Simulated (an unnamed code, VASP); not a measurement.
## SnO2 in two plane-wave programs

Aim: how closely do two programs agree when they are given the same cell, functional and k mesh? The cell is generated by rule, not measured, and may not be a known phase. The cell is taken from a series of runs on this material, whose earlier steps may have relaxed, scaled, displaced or heated it; both programs get it as it stands.

Program: the unnamed code. Level of theory: plane waves, with VASP 6.6.1 beside it; PBE. Results are calculated unless marked as measured.

The structure was built from a prototype and need not be the compound's stable phase.

### 1. Set-up

It takes space group P-3m1 (No. 164, trigonal). The conventional cell has a = 3.228 Å, b = 3.228 Å, c = 5.524 Å, α = 90.00°, β = 90.00°, γ = 120.00°. Nearest to Sn lie 6 O at 2.12 Å. Nearest to O lie 3 Sn at 2.12 Å. Farther neighbours and most contacts between anions are not listed.

Structure file:

```cif
data_structure
_symmetry_space_group_name_H-M 'P-3m1'
_symmetry_Int_Tables_number 164
_cell_length_a 3.2280
_cell_length_b 3.2280
_cell_length_c 5.5240
_cell_angle_alpha 90.000
_cell_angle_beta 90.000
_cell_angle_gamma 120.000
_cell_volume 49.85
loop_
_atom_site_label
_atom_site_type_symbol
_atom_site_symmetry_multiplicity
_atom_site_Wyckoff_symbol
_atom_site_fract_x
_atom_site_fract_y
_atom_site_fract_z
_atom_site_occupancy
Sn1 Sn 1 a 0.00000 0.00000 0.00000 1
O1 O 2 d 0.33333 0.66667 0.18314 1
```

### 2. The unnamed code: zone-centre phonons, PBE

The unnamed code runs on its default PAW (the set named soft_2) files.

Second derivatives magnify differences that forces hide, and they need a tight electronic threshold.

input.yaml reads:

```yaml
crystal:
  lattice:
    - [3.2279749001, 0.0, 0.0]
    - [-1.6139874501, 2.7955082663, 0.0]
    - [0.0, 0.0, 5.5239656407]
  atoms:
    - { symbol: Sn, position: [0.0, 0.0, 0.0] }
    - { symbol: O, position: [0.3333333333, 0.6666666667, 0.1831356204] }
    - { symbol: O, position: [0.6666666667, 0.3333333333, 0.8168643796] }
kpoints:
  mp_grid: { grid: [9, 9, 6] }
hamiltonian:
  xc: pbe
scf:
  occupations: { method: fixed }
output:
  eigenvalues: true
phonons:
  method: dfpt
  qmesh: [3, 3, 2]
  temperatures: { t_max: 1000, t_step: 50 }
  qpath:
    path:
      - [[0.0, 0.0, 0.0], [0.5, 0.0, 0.0], [0.33333333, 0.33333333, 0.0], [0.0, 0.0, 0.0], [0.0, 0.0, 0.5], [0.5, 0.0, 0.5], [0.33333333, 0.33333333, 0.5], [0.0, 0.0, 0.5]]
      - [[0.5, 0.0, 0.5], [0.5, 0.0, 0.0]]
      - [[0.33333333, 0.33333333, 0.5], [0.33333333, 0.33333333, 0.0]]
    npoints: 10
  non_analytic_term:
    high_frequency_dielectric_tensor: [[4.0315, 0.0, 0.0], [0.0, 4.0315, 0.0], [0.0, 0.0, 2.2128]]
    born_effective_charges:
      - { species: Sn, tensor: [[4.5344, 0.0, 0.0], [0.0, 4.5344, 0.0], [0.0, 0.0, 1.6005]] }
      - { species: O, tensor: [[-2.2672, 0.0, 0.0], [0.0, -2.2672, 0.0], [0.0, 0.0, -0.8002]] }
      - { species: O, tensor: [[-2.2672, 0.0, 0.0], [0.0, -2.2672, 0.0], [0.0, 0.0, -0.8002]] }
    source: "zone-centre run at this cell"
```

Started as:

```bash
dft run input.yaml --threads 4 --pin off --max-ram 7168MiB --backend cpu --events-out ev --progress --plain --runs-dir out
```

Numbers of over 12 decimals in the logs are rounded to 6 here.

The log of the run:

```text
Warning: phonons: the dynamical matrix that this run interpolates holds no multipole term above the dipole-dipole one, and a site of this crystal is no centre of inversion, so its interpolated transverse optical and acoustic branches and sound speeds can stay off near Gamma, and the density of states and the thermodynamics with them. What a run solves at a wave vector of phonons.qpoints, Gamma apart, where the deck admits one, is free of this, and under fd what a larger phonons.supercell samples
Engine: dft, aarch64-unknown-linux-gnu
Pseudopotentials: kind: paw
Pseudopotential: Sn, paw, valence charge 14, recommended cutoff 420 eV (normal), Sn.paw
Pseudopotential: O, paw, valence charge 6, recommended cutoff 420 eV (normal), O.paw
Functional definition: PBE
  parameter kappa = 0.804
  parameter beta = 0.066725
  exchange = pbe_x(kappa = kappa, mu = beta*pi^2/3)
  correlation = pbe_c(beta = beta)
Crystal: 3 atoms, lattice volume = 49.847 Å³
Basis set: ecut = 420 eV, 991 PW (Γ), exchange–correlation on 48×48×80 points (8 copies of the dense FFT grid, shifted against one another)
Bands: 17, of which v1, the nominal top of the filled ones, is band 13 counted from 1 (12 counted from 0)
Symmetry: 12 space group operations
k-points: 62 of 486
Non-local potential: Sn, projectors of the file, l = 0: 2, l = 1: 2, l = 2: 2, l = 3: 2
Non-local potential: O, projectors of the file, l = 0: 2, l = 1: 2, l = 2: 1
PAW form: soft (Blöchl's): semilocal exchange-correlation on the pseudo side does not see the compensation charge
PAW one-centre angular grid: Sn, 590 points (default); XC on 64 Gauss nodes
PAW one-centre angular grid: O, 110 points (default); XC on 64 Gauss nodes
Initial density: superposition of atomic densities (neutral atoms: chi_scale 0, normalization atom), corrected by the library's trained network
Initial wavefunctions: pseudopotential atomic-orbital guess
Functional: x = pbe(κ = 0.804, μ = 0.219515), c = pbe(β = 0.066725)
SCF iter   1: F=—  HF=-7158.527332 eV  |F-HF|=—  |Δ(HF+E_count)|=         —  Δρ=2.33e-3  dr2=1.59e-3  ethr=1.77e-3  ⟨swp⟩=5.0  Hψ=4822  notcnv=0  defer=122
preconditioner: auto → none  [insulator: Δε(μ)=2.302 eV  Ē_g=19.536 eV  n_scr=10 (ndim 8)  ℏωp=26.8 eV  f_vac=0.272  ε∞_Penn≈2.9]
SCF iter   2: F=—  HF=-7158.526932 eV  |F-HF|=—  |Δ(HF+E_count)|=   4.00e-4  Δρ=1.07e-3  dr2=1.76e-4  ethr=6.11e-6  ⟨swp⟩=2.0  Hψ=2476  notcnv=0  defer=124
SCF iter   3: F=—  HF=-7158.527073 eV  |F-HF|=—  |Δ(HF+E_count)|=   1.41e-4  Δρ=3.92e-4  dr2=4.56e-5  ethr=6.76e-7  ⟨swp⟩=2.9  Hψ=1958  notcnv=0  defer=124
SCF iter   4: F=—  HF=-7158.527096 eV  |F-HF|=—  |Δ(HF+E_count)|=   2.35e-5  Δρ=1.95e-4  dr2=1.19e-5  ethr=1.75e-7  ⟨swp⟩=2.0  Hψ=1498  notcnv=0  defer=60
SCF iter   5: F=—  HF=-7158.527098 eV  |F-HF|=—  |Δ(HF+E_count)|=   2.05e-6  Δρ=3.14e-5  dr2=2.31e-7  ethr=4.60e-8  ⟨swp⟩=2.0  Hψ=1401  notcnv=0  defer=8
SCF iter   6: F=—  HF=-7158.527096 eV  |F-HF|=—  |Δ(HF+E_count)|=   1.90e-6  Δρ=5.37e-6  dr2=7.31e-9  ethr=8.88e-10  ⟨swp⟩=2.0  Hψ=1858  notcnv=0  defer=2
SCF iter   7: F=—  HF=-7158.527096 eV  |F-HF|=—  |Δ(HF+E_count)|=   7.46e-9  Δρ=4.18e-7  dr2=5.68e-11  ethr=2.81e-11  ⟨swp⟩=2.0  Hψ=1860  notcnv=0  defer=2
SCF iter   8: F=-7158.527096 eV  HF=-7158.527096 eV  |F-HF|=9.09e-13  |Δ(HF+E_count)|=  3.64e-12  Δρ=1.25e-7  dr2=4.81e-12  ethr=1.00e-12  ⟨swp⟩=9.1  Hψ=6555  notcnv=0
SCF 1 converged in 8 iterations: F = -7158.527096 eV  dr2 = 4.81e-12
  greatest PAW one-centre occupation: 0.996 electrons in one spin orbital (limit 2), on the Sn atom at site 0 (counted from 0), in its partial waves of l = 2
NSCF: frozen V_eff on 62 k-points
NSCF: frozen V_eff on 140 k-points
DFPT response loops at q = (0, 0, 0) (fractional): preconditioner auto → none (the input reference at scf.mixing.eps_inf says where Resta's filter doesn't serve); β = 0.50; Broyden in place of MSR1
NSCF: frozen V_eff on 280 k-points
DFPT response loops at q = (0, 0, -0.5) (fractional): mixed as the last ones told, above
NSCF: frozen V_eff on 540 k-points
DFPT response loops at q = (0, 0.333333, 0) (fractional): mixed as the last ones told, above
NSCF: frozen V_eff on 540 k-points
DFPT response loops at q = (0, 0.333333, -0.5) (fractional): mixed as the last ones told, above
NSCF: frozen V_eff on 504 k-points
DFPT response loops at q = (0.333333, 0.333333, 0) (fractional): mixed as the last ones told, above
NSCF: frozen V_eff on 504 k-points
DFPT response loops at q = (0.333333, 0.333333, -0.5) (fractional): mixed as the last ones told, above
WARN: phonons: 18 modes above zero would be rigid motions if what is in doubt were free, and are counted in the zero-point energy, free energy, entropy and heat capacity. With what each adds to F at 1000 K, by the weight of its row in the mesh: 1.22 cm⁻¹ (-0.000 eV; rigid weight 1.000, of which rotation 0.000), 1.22 cm⁻¹ (-0.000 eV; rigid weight 1.000, of which rotation 0.000), 2.35 cm⁻¹ (-0.000 eV; rigid weight 1.000, of which rotation 0.000), 2.35 cm⁻¹ (-0.000 eV; rigid weight 1.000, of which rotation 0.000), 3.32 cm⁻¹ (-0.000 eV; rigid weight 1.000, of which rotation 0.000), 3.32 cm⁻¹ (-0.000 eV; [rest of the remark cut]
SCF converged after 8 iterations
Free energy (F): -7158.527096 eV
Harris-Foulkes:  -7158.527096 eV  (|F-HF|=9.09e-13)
Internal energy: -7158.527096 eV  (E = F + TS)
E sigma→0 (E₀):  -7158.527096 eV
Fermi energy:    4.149850 eV
--- Per-component energies (eV) ---
  E_band       = -180.280069
  E_kinetic    = 537.621049
  E_local      = -2577.950216  (includes V_loc(G=0)·N_el)
  E_nonlocal   = 66.360436
  E_hartree    = 1258.458776
  E_xc         = -526.989806
  E_vxc        = -281.132823  (∫ρ·V_xc dr)
  E_paw        = -4462.352576  (= ΣΔE_a)
  E_vpaw       = -442.100981  (= ΣTr[D̂ρ^β])
  E_aug_tail   = 0.004796  (compensation charges beyond the density's cutoff)
  E_ewald      = -1453.679556
  E_smearing   = -0.000000  (= −TS)
  E_closure    = 0.000000  (closes the sum)
  Σ components = -7158.527096   (vs F -7158.527096, Δ=0.00e0)
--- Band table (eV; the first three rows and the last of 62) ---
  k-point 0: bands = [... 9 lower, 2.9757, 3.4038, 3.4038, 3.8076, 6.4527, 10.0345, 14.1172, 15.4558]
  k-point 1: bands = [... 9 lower, 2.9740, 3.4057, 3.4057, 3.6813, 6.6152, 9.9819, 14.1420, 15.4523]
  k-point 2: bands = [... 9 lower, 2.9712, 3.4095, 3.4095, 3.4496, 6.9277, 9.8618, 14.2014, 15.4456]
  k-point 61: bands = [... 9 lower, 0.6109, 1.5731, 4.0434, 4.0434, 10.3647, 13.6226, 14.4535, 14.4535]
--- Phonons (Γ-DFPT): 4 representative perturbations + reference (Σ response iterations 13) ---
  ASR residual: 1.124e-4 → 0.000e0 eV/Å²; symmetrization residual: 3.446e-6 eV/Å²
  ASR residual per site (eV/Å²): 1.12e-4 2.76e-5 2.76e-5
  Γ frequencies (cm⁻¹): 0.00 0.00 0.00 379.49 379.49 429.85 429.85 474.55 478.02
--- Phonons (arbitrary-q DFPT): 6 irreducible q on the 3×3×2 mesh ---
  q = [0.0000, 0.0000, 0.0000] (star 1, of the zone-centre solve; hermiticity 3.25e-7, symmetrization 7.25e-11): -0.00 0.00 0.00 379.49 379.49 429.85 429.85 474.55 478.02
  q = [0.0000, 0.0000, -0.5000] (star 1, 4 solved perturbations in 404 linear systems a pass and spin channel, the states on 140 of 486 k-point pairs; hermiticity 2.82e-7, symmetrization 9.08e-10): 4.70 4.70 14.39 380.00 380.00 429.36 429.36 474.06 524.25
  q = [0.0000, 0.3333, 0.0000] (star 6, 6 solved perturbations on 270 of 486 k-point pairs; hermiticity 1.78e-7, symmetrization 5.80e-11): 72.51 135.80 228.55 351.04 390.88 450.71 473.47 505.23 566.18
  q = [0.0000, 0.3333, -0.5000] (star 6, 6 solved perturbations on 270 of 486 k-point pairs; hermiticity 2.06e-7, symmetrization 5.30e-11): 77.19 135.77 228.48 352.31 396.97 438.87 472.95 508.77 559.18
  q = [0.3333, 0.3333, 0.0000] (star 2, 4 solved perturbations in 696 linear systems a pass and spin channel, the states on 252 of 486 k-point pairs; hermiticity 1.58e-7, symmetrization 3.27e-8): 89.17 233.07 233.07 388.21 388.21 404.18 514.04 514.04 538.53
  q = [0.3333, 0.3333, -0.5000] (star 2, 4 solved perturbations in 696 linear systems a pass and spin channel, the states on 252 of 486 k-point pairs; hermiticity 2.30e-7, symmetrization 5.64e-8): 96.69 233.05 233.05 381.26 381.26 406.49 515.45 515.45 537.39
  sum rule: each row above includes the acoustic sum rule's correction from the zone centre's row sums; it moved no ω² by more than (0.69 cm⁻¹)²
  mesh force constants: q→R imaginary residual 0.00e0; ASR residual 1.124e-4 → 0.000e0 eV/Å²; symmetrization residual 1.421e-14 eV/Å²
  interpolated dispersion: 94 rows × 9 modes
  density of states and harmonic sums: on the 24×24×12 q-mesh, interpolated from the force constants of a 3×3×2 supercell (with the dipole–dipole term of supplied tensors)
  largest difference from the sums on the solved wave vectors: F 1.91e-2 eV, S 3.35e-5 and C_V 1.41e-5 eV/K
  zero-point energy: 0.196089 eV/cell   skipped modes (ω ≤ 0): 4, of them read as no rigid motion or as one in doubt: 1 (8.681e-4 modes/cell left out, lowest -2.03 cm⁻¹)   rigid motions above zero, counted: 18   left out of the sums: 1.45e-4 of the cell's modes: C_V's classical limit lies that fraction below 3 k_B per atom; for a crystal, a wire or a layer, F and S can be off by more, and a phonons.interpolated_qmesh denser along its periods is the remedy for the sampling
```

The job ended after 91 s (4 threads of Arm Neoverse V2, shared host).

The column dr2 measures how far the density is from self-consistency, as an energy; F and HF (Harris–Foulkes) agree once it is small.

[end of part 1 of 2]

[Lines on the potential files, build, host, timing and source positions are cut from VASP's logs without a mark.]

[Logs are printed without paths, hosts, clocks, repeated set-up lines and the standing remarks that a program may print on its own settings, such as how far it seeks lower states.]

[Hosts, paths, dates, database ids (printed as entryN), source tags and the programs' standing remarks are cut or masked in the printed files.]

[VASP runs that did not converge can be left out without a line of their own.]
